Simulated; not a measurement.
Theory: DFT PBE, scalar-relativistic, plane waves, PAW. All cells share a 420 eV cutoff and Γ-centred k meshes spaced at most about 0.3 Å⁻¹ (about 0.25 or finer for metals, 2π included). Cells run with spin keep no moment; the others have no spin polarisation.

These are static total energies at zero pressure.

Task: Order these relaxed structures of TiGa6 by energy, lowest first, with the energy over the lowest of them.
A.

```xyz
7
Lattice="5.6015 0.0000 0.0000 0.0000 5.6015 0.0000 0.0000 0.0000 3.9404" Properties=species:S:1:pos:R:3 pbc="T T T"
Ti    0.0000    0.0000    1.9702
Ga    4.1587    4.1587    0.0000
Ga    1.4428    1.4428    0.0000
Ga    1.4428    4.1587    0.0000
Ga    4.1587    1.4428    0.0000
Ga    0.0000    2.8008    1.9702
Ga    2.8008    0.0000    1.9702
```

B.

```xyz
7
Lattice="2.6359 1.5218 5.1447 -2.6359 1.5218 5.1447 0.0000 -3.0436 5.1447" Properties=species:S:1:pos:R:3 pbc="T T T"
Ti    0.0000    0.0000    0.0000
Ga   -1.3320    0.7690    8.9455
Ga    0.0000   -1.5380    8.9455
Ga    1.3320    0.7690    8.9455
Ga    1.3320   -0.7690    6.4886
Ga   -1.3320   -0.7690    6.4886
Ga    0.0000    1.5380    6.4886
```

C.

```xyz
7
Lattice="3.9099 0.0000 0.0000 0.0000 3.9099 0.0000 0.0000 0.0000 8.0142" Properties=species:S:1:pos:R:3 pbc="T T T"
Ti    1.9549    1.9549    0.0000
Ga    0.0000    1.9549    5.9079
Ga    1.9549    0.0000    5.9079
Ga    0.0000    1.9549    2.1063
Ga    1.9549    0.0000    2.1063
Ga    0.0000    0.0000    4.0071
Ga    0.0000    0.0000    0.0000
```

D.

```xyz
7
Lattice="0.0000 3.9638 3.9638 3.9638 0.0000 3.9638 3.9638 3.9638 0.0000" Properties=species:S:1:pos:R:3 pbc="T T T"
Ti    0.0000    0.0000    0.0000
Ga    1.9819    1.9819    3.9638
Ga    1.9819    3.9638    1.9819
Ga    1.9819    1.9819    0.0000
Ga    1.9819    0.0000    1.9819
Ga    3.9638    1.9819    1.9819
Ga    0.0000    1.9819    1.9819
```

E.

```xyz
7
Lattice="7.1120 0.0000 0.0000 -3.5560 6.1592 0.0000 0.0000 0.0000 2.7880" Properties=species:S:1:pos:R:3 pbc="T T T"
Ti    0.0000    0.0000    1.3940
Ga    2.4641    0.8355    0.0000
Ga    5.1564    1.7162    0.0000
Ga    3.0475    3.6075    0.0000
Ga    1.0919    5.3237    0.0000
Ga   -1.6004    4.4430    0.0000
Ga    0.5085    2.5517    0.0000
```

Result: A (0 meV/atom), D (30 meV/atom), C (40 meV/atom), E (85 meV/atom), B (134 meV/atom). Forms: A P4/mmm; D Fm-3m; C P4/mmm; E P6/m; B R-3m. Counting all near atoms (those within 1.25 times the shortest distance at each site; a slash parts the counts of unlike sites): A has Ti 12, Ga 10; D has Ti 12, Ga 10; C has Ti 12, Ga 8/10/12; E has Ti 14, Ga 9; B has Ti 12, Ga 9. All come from invented guesses.

For metals, differences of a few meV/atom aren't resolved. Cells relaxed within their symmetry can be saddle points. Some structure types and database cells were kept out of the candidates from the start, so a known form may be missing.
